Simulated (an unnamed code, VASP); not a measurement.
**BeH2: VASP beside the unnamed code**

```xyz
18
Lattice="-3.8585 3.8585 3.8585 3.8585 -3.8585 3.8585 3.8585 3.8585 -3.8585" Properties=species:S:1:pos:R:3 pbc="T T T"
Be    1.9292    0.0000    3.8585
Be    0.0000    3.8585    1.9292
Be    0.0000    1.9292    3.8585
Be    1.9292    3.8585    0.0000
Be    3.8585    0.0000    1.9292
Be    3.8585    1.9292    0.0000
H    -1.2250    3.8585    1.2250
H     1.2250    1.2250    3.8585
H     2.6334    0.0000    2.6334
H     1.2250   -1.2250    3.8585
H     0.0000    2.6334    2.6334
H     1.2250    3.8585    1.2250
H     3.8585    1.2250   -1.2250
H    -1.2250    1.2250    3.8585
H     3.8585   -1.2250    1.2250
H     1.2250    3.8585   -1.2250
H     2.6334    2.6334    0.0000
H     3.8585    1.2250    1.2250
```

The cell was built by a generator and needn't be a form met in nature.

Alike in both runs: task single point; functional PBE; k mesh 4 × 4 × 4; occupations gaussian, width 0.02 eV; no spin polarisation.

|  | VASP | unnamed code |
| --- | --- | --- |
| version | VASP 6.6.1 | unnamed code |
| potentials or method | VASP PAW PBE potentials, release 64 (Be, H) | scalar-relativistic, plane waves, PAW |
| plane-wave cutoff (eV) | 520 | 420 |
| valence electrons in the cell | 24 | 24 |

|  | VASP | unnamed code | unnamed code less VASP |
| --- | --- | --- | --- |
| gap on the k mesh at the Fermi level (eV) | 5.87 | 5.87 | +0.006 |
| least direct gap on the mesh (eV) | 5.99 | 6.00 | +0.005 |
| pressure (GPa) | 0.0 | 0.0 | +0.04 |

The unnamed code warned: «xc_potential_rough_in_thin_density».

A k mesh can miss the band edges.

How long it took:

|  | VASP | unnamed code |
| --- | --- | --- |
| wall time | not given | 37 s |
| run on | 1 core | 1 thread |
| processor | Intel Xeon Platinum 8488C (Sapphire Rapids) | Arm Neoverse V1 |
| launch command | `mpirun -np 1 vasp_std > vasp.out` | `dft run input.yaml --threads 1 --pin off --max-ram 2048MiB --backend cpu --events-out ev --progress --plain --runs-dir out` |

Each run was timed once on a shared host, so it is rough. A time includes anything else that the run computed. The unnamed code was a development build. These times show the scale of the cost.
